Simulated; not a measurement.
# SiO₂ (P-3m1) at 2 levels of theory

One geometry, relaxed with PBE+D3(BJ); plane waves with PAW potentials, scalar-relativistic. No spin polarisation. Gaps are the least over mesh and band path; pressure is positive in compression.

```cif
data_structure
_symmetry_space_group_name_H-M 'P-3m1'
_symmetry_Int_Tables_number 164
_cell_length_a 2.6865
_cell_length_b 2.6865
_cell_length_c 4.5972
_cell_angle_alpha 90.000
_cell_angle_beta 90.000
_cell_angle_gamma 120.000
_cell_volume 28.73
loop_
_atom_site_label
_atom_site_type_symbol
_atom_site_symmetry_multiplicity
_atom_site_Wyckoff_symbol
_atom_site_fract_x
_atom_site_fract_y
_atom_site_fract_z
_atom_site_occupancy
Si1 Si 1 a 0.00000 0.00000 0.00000 1
O1 O 2 d 0.33333 0.66667 0.19916 1
```

```
     level  cutoff (eV)   k mesh  gap (eV)  pressure (GPa)
PBE+D3(BJ)          420  10×10×6      6.14             0.0
```

Q: What comes out on the same cell with r2SCAN?

A:
| level | cutoff (eV) | k mesh | gap (eV) | pressure (GPa) |
| --- | --- | --- | --- | --- |
| r2SCAN | 500 | 10×10×6 | 6.99 | -4.8 |

The cell holds layers, chains or molecules whose binding is poorly described in rows without D3.

The structure comes from a generated guess; another structure or a mixture of phases may lie lower.

Wall-clock times with 3 atoms in the input, where recorded: PBE+D3(BJ) single point, 30 s; PBE+D3(BJ) cell relaxation, 38 s; r2SCAN single point, 45 s. They ran on one thread of Intel Xeon 6975P-C (Granite Rapids). Each time covers all that its run computed. The hosts were shared with other jobs. The program was a development build.
